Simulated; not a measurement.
**Structures of Ga₂W: which is lowest?**

Plane-wave DFT with scalar-relativistic PAW potentials, cutoff 420 eV, Γ-centred meshes chosen by cell and gap, Gaussian smearing with energies taken to zero width. Every cell was relaxed (cell and atoms) in a run of its own, within the symmetry of its start. Functional: PBE.

Relaxed structures (starts from databases or built by putting these elements on another compound's sites):
A. I4_1/amd, 6 atoms in the computed cell, a = 2.764 Å, c = 25.853 Å; sites (symmetry × multiplicity) Ga 2mm. × 8, W -4m2 × 4; start: built
B. Fd-3m, 6 atoms in the computed cell, a = 7.133 Å; sites (symmetry × multiplicity) Ga .-3m × 16, W -43m × 8; start: built
C. P6/mmm, 3 atoms in the computed cell, a = 4.494 Å, c = 2.656 Å; sites (symmetry × multiplicity) Ga -6m2 × 2, W 6/mmm × 1; start: built

Question: Rank them by energy. Could pressure change the order?

Answer:
| structure | group | E − E(lowest) (meV/atom) | V (Å³/atom) | gap on mesh (eV) |
| --- | --- | --- | --- | --- |
| A | I4_1/amd | 0.0 | 16.46 | 0.00 |
| C | P6/mmm | 71 | 15.49 | 0.00 |
| B | Fd-3m | 344 | 15.12 | 0.00 |

A is lowest, 71 meV/atom under C. C is denser by 0.97 Å³/atom, so pressure favours it: ΔE/ΔV, with ΔE in eV and 1 eV/Å³ = 160.2 GPa, gives about 12 GPa for equal enthalpy if both cells were rigid, a rough figure since the two compress differently. Other structures may lie lower than all of these, and vibrations aren't counted.

Spin-orbit coupling is left out, which matters for the bands of heavy elements.

Time and hardware: 3 timed runs behind this (PBE cell relaxation; inputs of 3 to 6 atoms) needed 34 s to 4.5 min of wall time each, on one thread of Arm Neoverse V1 or Intel Xeon 6975P-C (Granite Rapids). Launch command: `dft run input.yaml --threads 1 --pin off --max-ram 2560MiB --backend cpu --events-out ev --progress --plain --runs-dir out`. The hosts were shared, so the times are rough. The program was a development build.
